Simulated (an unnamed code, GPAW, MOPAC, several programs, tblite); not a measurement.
**CaClBr (Janus 1T monolayer) from semi-empirical methods to plane-wave DFT**

A free-standing Janus 1T monolayer of CaClBr, relaxed with r2SCAN in the unnamed code, was computed with several methods. In-plane lattice: a = 4.174 Å, b = 4.174 Å, γ = 120.0°; thickness between the outer nuclei 2.96 Å. Around Ca lie 3 Cl at 2.77 Å and 3 Br at 2.89 Å; around Cl lie 3 Ca at 2.77 Å; around Br lie 3 Ca at 2.89 Å. (Calculated; spin-unpolarised; the phase may be known or hypothetical.)

```
Ca Cl Br
1.0
     4.17355    0.00000    0.00000
    -2.08678    3.61440    0.00000
     0.00000    0.00000   30.42978
Ca Cl Br
1 1 1
Direct
  0.00000 0.00000 0.29842
  0.33333 0.66667 0.34301
  0.66667 0.33333 0.24585
```
Two periodic directions, a and b.

Gaps and times are for a single point on this cell. Times are rough, from shared hosts (Intel Xeon Platinum 8488C), and each method has its own mesh and cell size. PM6 (MOPAC), PM7 (MOPAC), GFN1-xTB (tblite), GFN2-xTB (tblite) treat a cluster of cells at its zone centre, which samples few k points: where these miss a band edge, the gap comes out too large for that reason alone. Gaps from k meshes are read at a limited set of points (mesh, symmetry points, PBE's band edges), so each method's own least gap may be somewhat smaller. xTB and the PM methods were fitted mostly to molecules, and can miss a solid's gap by electronvolts. Minimal bases can be far off for gaps. d marks a direct gap, i an indirect one (no mark: not told apart).

| method | kind | gap (eV) | atoms computed | processor time |
| --- | --- | --- | --- | --- |
| PM7 (MOPAC) | semi-empirical | 7.87 | 27 | – |
| PM6 (MOPAC) | semi-empirical | 8.79 | 27 | – |
| GFN1-xTB (tblite) | tight binding | 3.65 | 27 | – |
| GFN2-xTB (tblite) | tight binding | 6.15 | 27 | – |
| light PBE (260 eV and a coarse mesh) | light plane-wave | 5.24 i | 3 | 3.2 s |
| PBE | semilocal | 5.21 i | 3 | 13 s |
| PBE/single zeta (GPAW) | small basis | 5.36 i | 3 | – |
| r2SCAN | semilocal | 5.77 i | 3 | 37 s |

Against r2SCAN (5.77 eV) and with closed or daggered gaps left aside, the nearest gap at the points sampled is that of GFN2-xTB (tblite) (+0.38 eV) and the farthest that of PM6 (MOPAC) (+3.02 eV). r2SCAN is only a yardstick of convenience: semilocal gaps usually lie below measured ones, which GLLB-SC and hybrids aim to mend.

Runs without a result: GLLB-SC (GPAW) (single point).

The runs are scalar-relativistic, without spin-orbit coupling.
